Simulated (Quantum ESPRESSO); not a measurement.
# BiSbSe5 (P4/mmm) in Quantum ESPRESSO: reference runs

Reference runs on BiSbSe5: the cell as given.

Everything below comes from runs of Quantum ESPRESSO 7.5. Logs are shortened: lines on timing, memory, paths and dates and some standing lists are left out, and cuts for length are marked.

### 1 The structure

Symmetry: P4/mmm, No. 123, tetragonal system. The conventional cell has a = 4.742 Å, b = 4.742 Å, c = 8.259 Å, α = 90.00°, β = 90.00°, γ = 90.00°. Around Sb (site symmetry 4/mmm) lie 8 Se at 2.93 Å. Bi (site symmetry 4/mmm) is surrounded by 12 Se at 3.35 to 3.38 Å. Se (site symmetry 2mm) has 2 Sb at 2.93 Å and 4 Se at 3.35 Å as nearest neighbours. Se (site symmetry 4/mmm) has 4 Bi at 3.35 Å and 8 Se at 3.38 Å as nearest neighbours.

The cell was built by a generator and needn't be a form met in nature.

### 2 Single point, PBE

pw.in reads:

```
&CONTROL
  calculation = 'scf'
  prefix = 'pwscf'
  outdir = './tmp'
  pseudo_dir = './pseudo'
  tprnfor = .true.
  tstress = .true.
  disk_io = 'low'
/
&SYSTEM
  ibrav = 0
  nat = 7
  ntyp = 3
  ecutwfc = 55
  ecutrho = 440
  nbnd = 40
  occupations = 'smearing'
  smearing = 'fd'
  degauss = 0.00367493
/
&ELECTRONS
  conv_thr = 1.4d-09
  electron_maxstep = 120
  mixing_beta = 0.5
/
ATOMIC_SPECIES
Sb   121.7600 sb_pbe_v1.4.uspp.F.UPF
Bi   208.9804 Bi_pbe_v1.uspp.F.UPF
Se    78.9710 Se_pbe_v1.uspp.F.UPF
CELL_PARAMETERS angstrom
   4.7424694000    0.0000000000    0.0000000000
   0.0000000000    4.7424694000    0.0000000000
   0.0000000000    0.0000000000    8.2593926500
ATOMIC_POSITIONS crystal
Sb     0.0000000000    0.0000000000    0.5000000000
Bi     0.5000000000    0.5000000000    0.0000000000
Se     0.0000000000    0.5000000000    0.2909876100
Se     0.0000000000    0.5000000000    0.7090123900
Se     0.5000000000    0.0000000000    0.2909876100
Se     0.5000000000    0.0000000000    0.7090123900
Se     0.0000000000    0.0000000000    0.0000000000
K_POINTS automatic
6 6 4 0 0 0
```

pp_density.in reads:

```
&INPUTPP
  prefix = 'pwscf'
  outdir = './tmp'
  filplot = 'density.dat'
  plot_num = 0
/
&PLOT
  nfile = 1
  filepp(1) = 'density.dat'
  iflag = 3
  output_format = 6
  fileout = 'density.cube'
/
```

pp_potential.in reads:

```
&INPUTPP
  prefix = 'pwscf'
  outdir = './tmp'
  filplot = 'potential.dat'
  plot_num = 11
/
&PLOT
  nfile = 1
  filepp(1) = 'potential.dat'
  iflag = 3
  output_format = 6
  fileout = 'potential.cube'
/
```

Potentials or basis: SSSP 1.3 efficiency PBE.

Started as:

```sh
$ OMP_NUM_THREADS=1 pw.x -in pw.in > pw.out
$ OMP_NUM_THREADS=1 pp.x -in pp_density.in > pp_density.out
$ OMP_NUM_THREADS=1 pp.x -in pp_potential.in > pp_potential.out
```

pw.out:

```text
This program is part of the open-source Quantum ESPRESSO suite
     for quantum simulation of materials; please cite
[... 9 lines left out ...]
     --------------------
     sticks:   dense  smooth     PW     G-vecs:    dense   smooth      PW
     Sum        2801    1405    405               195225    69093   10611

     Using Slab Decomposition

     bravais-lattice index     =            0
     lattice parameter (alat)  =       8.9620  a.u.
     unit-cell volume          =    1253.5850 (a.u.)^3
     number of atoms/cell      =            7
     number of atomic types    =            3
     number of electrons       =        60.00
     number of Kohn-Sham states=           40
     kinetic-energy cutoff     =      55.0000  Ry
     charge density cutoff     =     440.0000  Ry
     scf convergence threshold =      1.4E-09
     mixing beta               =       0.5000
     number of iterations used =            8  plain     mixing
     Exchange-correlation= SLA  PW   PBE  PBE
                           (   1   4   3   4   0   0   0)

     celldm(1)=   8.961968  celldm(2)=   0.000000  celldm(3)=   0.000000
     celldm(4)=   0.000000  celldm(5)=   0.000000  celldm(6)=   0.000000

     crystal axes: (cart. coord. in units of alat)
               a(1) = (   1.000000   0.000000   0.000000 )
               a(2) = (   0.000000   1.000000   0.000000 )
               a(3) = (   0.000000   0.000000   1.741581 )

     reciprocal axes: (cart. coord. in units 2 pi/alat)
               b(1) = (  1.000000  0.000000  0.000000 )
               b(2) = (  0.000000  1.000000  0.000000 )
               b(3) = (  0.000000  0.000000  0.574191 )

     PseudoPot. # 1 for Sb read from file:
     sb_pbe_v1.4.uspp.F.UPF
     Pseudo is Ultrasoft + core correction, Zval = 15.0
     Generated by new atomic code, or converted to UPF format
     Using radial grid of  891 points,  6 beta functions with:
                l(1) =   0
                l(2) =   0
                l(3) =   1
                l(4) =   1
                l(5) =   2
                l(6) =   2
     Q(r) pseudized with  8 coefficients,  rinner =    1.350   1.350   1.350
                                                       1.350   1.350

     PseudoPot. # 2 for Bi read from file:
     Bi_pbe_v1.uspp.F.UPF
     Pseudo is Ultrasoft + core correction, Zval = 15.0
     Generated by new atomic code, or converted to UPF format
     Using radial grid of  899 points,  6 beta functions with:
                l(1) =   0
                l(2) =   0
                l(3) =   1
                l(4) =   1
                l(5) =   2
                l(6) =   2
     Q(r) pseudized with  6 coefficients,  rinner =    1.000   1.000   1.000
                                                       1.000   1.000

     PseudoPot. # 3 for Se read from file:
     Se_pbe_v1.uspp.F.UPF
     Pseudo is Ultrasoft + core correction, Zval =  6.0
     Generated by new atomic code, or converted to UPF format
     Using radial grid of  877 points,  6 beta functions with:
                l(1) =   0
                l(2) =   0
                l(3) =   1
                l(4) =   1
                l(5) =   2
                l(6) =   2
     Q(r) pseudized with  8 coefficients,  rinner =    1.300   1.300   1.300
                                                       1.300   1.300

     atomic species   valence    mass     pseudopotential
     Sb               15.00   121.76000     Sb( 1.00)
     Bi               15.00   208.98040     Bi( 1.00)
     Se                6.00    78.97100     Se( 1.00)

     16 Sym. Ops., with inversion, found

   Cartesian axes

     site n.     atom                  positions (alat units)
         1        Sb     tau(   1) = (   0.0000000   0.0000000   0.8707903  )
         2        Bi     tau(   2) = (   0.5000000   0.5000000   0.0000000  )
         3        Se     tau(   3) = (   0.0000000   0.5000000   0.5067784  )
         4        Se     tau(   4) = (   0.0000000   0.5000000   1.2348022  )
         5        Se     tau(   5) = (   0.5000000   0.0000000   0.5067784  )
         6        Se     tau(   6) = (   0.5000000   0.0000000   1.2348022  )
         7        Se     tau(   7) = (   0.0000000   0.0000000   0.0000000  )

     number of k points=    30  Fermi-Dirac smearing, width (Ry)=  0.0037
                       cart. coord. in units 2pi/alat
        k(    1) = (   0.0000000   0.0000000   0.0000000), wk =   0.0138889
        k(    2) = (   0.0000000   0.0000000   0.1435478), wk =   0.0277778
        k(    3) = (   0.0000000   0.0000000  -0.2870955), wk =   0.0138889
        k(    4) = (   0.0000000   0.1666667   0.0000000), wk =   0.0555556
        k(    5) = (   0.0000000   0.1666667   0.1435478), wk =   0.1111111
        k(    6) = (   0.0000000   0.1666667  -0.2870955), wk =   0.0555556
[... 22 lines left out ...]
        k(   29) = (  -0.5000000  -0.5000000   0.1435478), wk =   0.0277778
        k(   30) = (  -0.5000000  -0.5000000  -0.2870955), wk =   0.0138889

     Dense  grid:   195225 G-vectors     FFT dimensions: (  60,  60, 108)

     Smooth grid:    69093 G-vectors     FFT dimensions: (  45,  45,  75)

     Initial potential from superposition of free atoms

     starting charge      57.9996, renormalised to      60.0000

     negative rho (up, down):  4.073E-02 0.000E+00
     Starting wfcs are   38 randomized atomic wfcs +    2 random wfcs

     Self-consistent Calculation

     iteration #  1     ecut=    55.00 Ry     beta= 0.50
     Davidson diagonalization with overlap
     ethr =  1.00E-02,  avg # of iterations =  6.6

     negative rho (up, down):  3.780E-02 0.000E+00

     total energy              =    -587.84537549 Ry
     estimated scf accuracy    <       0.83530851 Ry

     iteration #  2     ecut=    55.00 Ry     beta= 0.50
     Davidson diagonalization with overlap
     ethr =  1.39E-03,  avg # of iterations =  2.1
[... 78 lines left out ...]
     iteration # 11     ecut=    55.00 Ry     beta= 0.50
     Davidson diagonalization with overlap
     ethr =  1.91E-11,  avg # of iterations =  4.7

     negative rho (up, down):  3.875E-02 0.000E+00

     End of self-consistent calculation

          k = 0.0000 0.0000 0.0000 (  8649 PWs)   bands (ev):

   -22.1322 -22.1292 -22.1292 -22.1275 -22.1258 -16.3307 -16.3258 -16.3238
   -16.3238 -16.3174  -7.0352  -5.8790  -5.1130  -4.4994  -4.1615  -2.9735
    -0.5482   2.4971   2.4971   3.6734   4.1657   4.1657   4.7596   4.7596
     4.9560   5.6976   6.0276   6.6323   6.6323   6.9865   7.5295   7.5295
     8.3306   9.6926   9.6926   9.7462  10.2011  10.2011  12.4234  12.6053

          k = 0.0000 0.0000 0.1435 (  8633 PWs)   bands (ev):
[... 73 lines left out ...]
   -22.1319 -22.1304 -22.1292 -22.1260 -22.1258 -16.3295 -16.3259 -16.3237
   -16.3217 -16.3192  -5.9985  -5.6256  -5.3533  -5.1363  -4.5344  -3.3816
    -1.3034   3.1718   3.3568   3.4721   4.1493   4.4206   4.7292   4.8142
     4.8489   5.2922   5.5578   5.7644   6.1980   7.1018   7.1210   7.4958
     7.9876   8.7292   9.4144  10.0630  10.6403  10.8265  13.8737  14.4267

          k = 0.0000-0.5000-0.2871 (  8636 PWs)   bands (ev):

   -22.1319 -22.1304 -22.1292 -22.1260 -22.1258 -16.3295 -16.3259 -16.3237
   -16.3217 -16.3192  -5.8598  -5.5990  -5.4922  -5.3218  -4.4155  -3.3046
    -1.2920   3.0885   3.4411   3.6434   3.6877   4.4488   4.5215   4.8702
     4.9848   5.0860   5.3454   5.9563   6.5699   6.7703   7.7263   7.8614
     8.1353   8.8874   9.0335   9.7216  10.4844  10.7600  14.0165  14.1603

          k = 0.1667 0.1667 0.0000 (  8645 PWs)   bands (ev):

   -22.1320 -22.1295 -22.1295 -22.1267 -22.1259 -16.3299 -16.3243 -16.3243
   -16.3240 -16.3184  -6.7689  -5.6740  -4.9616  -4.7792  -4.3724  -3.2674
    -0.9901   2.7256   3.2173   3.2235   3.5148   3.9979   4.9406   4.9594
     5.4764   5.5081   6.1614   6.3889   6.7479   6.8985   7.0583   7.6768
     8.3135   9.2103   9.6610   9.6626   9.7049  10.2866  13.2256  13.3155
[... 51 lines left out ...]
   -22.1318 -22.1304 -22.1295 -22.1261 -22.1254 -16.3290 -16.3259 -16.3242
   -16.3210 -16.3199  -5.8903  -5.5751  -5.2819  -5.0948  -4.5615  -3.4220
    -1.6444   2.6807   2.9700   3.2619   3.6544   4.0197   4.4333   4.9016
     4.9998   5.8413   6.2126   6.6344   6.6960   6.8091   7.1660   7.7103
     8.6230   8.7984   9.1408  10.4166  10.6430  10.8780  13.5436  14.6346

          k = 0.1667-0.5000-0.2871 (  8632 PWs)   bands (ev):

   -22.1318 -22.1304 -22.1295 -22.1261 -22.1254 -16.3289 -16.3259 -16.3242
   -16.3210 -16.3199  -5.7621  -5.5057  -5.4666  -5.2482  -4.4634  -3.3602
    -1.6256   2.8509   2.9422   3.1256   3.7214   3.8322   4.2774   4.8714
     5.1560   5.6533   6.0937   6.3498   6.5702   7.2014   7.7430   7.8882
     8.7419   8.7488   9.1443  10.3180  10.4630  10.8697  13.4752  14.6404

          k = 0.3333 0.3333 0.0000 (  8627 PWs)   bands (ev):

   -22.1317 -22.1301 -22.1301 -22.1262 -22.1250 -16.3284 -16.3253 -16.3253
   -16.3206 -16.3203  -6.0564  -5.2434  -5.1933  -4.7733  -4.7385  -3.5619
    -1.9826   2.1083   2.4831   2.6267   3.4269   4.1699   4.7440   4.8320
     5.0992   6.3344   6.7870   6.8435   7.0469   7.0820   7.5766   8.0108
     8.2287   9.1169   9.8361  10.0733  10.6159  10.9234  13.1516  14.2844
[... 27 lines left out ...]
   -22.1316 -22.1304 -22.1301 -22.1262 -22.1246 -16.3280 -16.3258 -16.3253
   -16.3212 -16.3194  -5.6156  -5.4704  -5.1091  -4.9964  -4.6796  -3.5250
    -2.2667   1.9726   2.5723   2.7536   2.9480   3.8951   4.1336   4.4139
     5.5226   6.2603   6.9621   7.1164   7.4240   7.6641   7.8587   7.8748
     8.5885   9.4063   9.5950  10.6241  10.6932  11.1114  13.2634  15.0415

          k = 0.3333-0.5000-0.2871 (  8608 PWs)   bands (ev):

   -22.1316 -22.1304 -22.1301 -22.1262 -22.1246 -16.3280 -16.3258 -16.3253
   -16.3212 -16.3194  -5.5303  -5.4140  -5.2543  -5.0776  -4.6272  -3.5002
    -2.2712   2.2001   2.8160   3.0731   3.1592   3.3530   3.4090   4.4550
     4.8635   6.6369   7.0230   7.5422   7.6352   7.7891   7.9160   7.9620
     8.2093   9.7424   9.7813  10.3160  10.6182  11.0086  13.6165  15.0877

          k =-0.5000-0.5000 0.0000 (  8620 PWs)   bands (ev):

   -22.1315 -22.1303 -22.1303 -22.1263 -22.1242 -16.3277 -16.3258 -16.3258
   -16.3218 -16.3185  -5.4425  -5.4425  -4.9006  -4.9006  -4.8778  -3.5922
    -2.5287   1.5270   2.1527   2.1527   2.8683   3.5865   5.3624   5.3624
     5.8902   6.1640   6.1640   6.2431   7.5525   7.9100   8.1169   8.3549
     8.7039   9.8997   9.8997  10.9303  10.9303  11.5421  12.4199  15.2418

          k =-0.5000-0.5000 0.1435 (  8580 PWs)   bands (ev):

   -22.1315 -22.1303 -22.1303 -22.1263 -22.1242 -16.3276 -16.3258 -16.3258
   -16.3218 -16.3184  -5.4168  -5.4168  -4.9357  -4.9357  -4.8714  -3.5913
    -2.5639   1.7431   2.4145   2.4145   2.6818   3.8889   4.3668   4.3668
     4.7664   7.1148   7.1148   7.4219   7.5648   7.8950   8.1218   8.2971
     8.3492   9.9496   9.9496  10.6900  10.6900  11.2488  13.0896  15.2637

          k =-0.5000-0.5000-0.2871 (  8600 PWs)   bands (ev):

   -22.1315 -22.1303 -22.1303 -22.1263 -22.1242 -16.3276 -16.3258 -16.3258
   -16.3218 -16.3184  -5.3869  -5.3869  -4.9748  -4.9748  -4.8649  -3.5904
    -2.5981   2.0207   2.5581   2.9570   2.9570   3.4716   3.4716   4.1316
     4.1445   7.5782   7.7276   7.7276   7.8788   7.9320   8.1199   8.1269
     8.3433  10.1463  10.1463  10.2613  10.2613  10.8911  13.8720  15.6958

     the Fermi energy is     7.2369 ev

!    total energy              =    -588.09894158 Ry
     estimated scf accuracy    <          2.9E-10 Ry
     smearing contrib. (-TS)   =      -0.00388261 Ry
     internal energy E=F+TS    =    -588.09505898 Ry

     The total energy is F=E-TS. E is the sum of the following terms:
     one-electron contribution =    -148.79070464 Ry
     hartree contribution      =     105.46751819 Ry
     xc contribution           =    -256.60466371 Ry
     ewald contribution        =    -288.16720882 Ry

     convergence has been achieved in  11 iterations

     negative rho (up, down):  3.875E-02 0.000E+00

     Forces acting on atoms (cartesian axes, Ry/au):

     atom    1 type  1   force =     0.00000000    0.00000000    0.00000000
     atom    2 type  2   force =     0.00000000    0.00000000    0.00000000
     atom    3 type  3   force =     0.00000000    0.00000000   -0.02277824
     atom    4 type  3   force =     0.00000000    0.00000000    0.02277824
     atom    5 type  3   force =     0.00000000    0.00000000   -0.02277824
     atom    6 type  3   force =     0.00000000    0.00000000    0.02277824
     atom    7 type  3   force =     0.00000000    0.00000000    0.00000000

     Total force =     0.045556     Total SCF correction =     0.000031

     Computing stress (Cartesian axis) and pressure

     negative rho (up, down):  3.875E-02 0.000E+00
          total   stress  (Ry/bohr**3)                   (kbar)     P=      -29.97
  -0.00017639   0.00000000   0.00000000          -25.95        0.00        0.00
   0.00000000  -0.00017639   0.00000000            0.00      -25.95        0.00
   0.00000000   0.00000000  -0.00025852            0.00        0.00      -38.03

=------------------------------------------------------------------------------=
   JOB DONE.
=------------------------------------------------------------------------------=
```

Wall time 3.3 min (1 thread of Intel Xeon Platinum 8488C (Sapphire Rapids), shared host); peak memory 0.86 GiB.

What came out:

- Free energy: -8001.4937 eV
- Pressure: -3.0 GPa
- Largest force: 0.586 eV/Å
- Band gap on the k mesh: none (metal or under the smearing width)

Forces on the atoms (eV/Å):
```
Sb   0.000  0.000  0.000
Bi   0.000  0.000  0.000
Se   0.000  0.000 -0.586
Se   0.000  0.000  0.586
Se   0.000  0.000 -0.586
Se   0.000  0.000  0.586
Se   0.000  0.000  0.000
```

Caveat: spin-orbit coupling is left out, which moves the levels of the heavy elements.
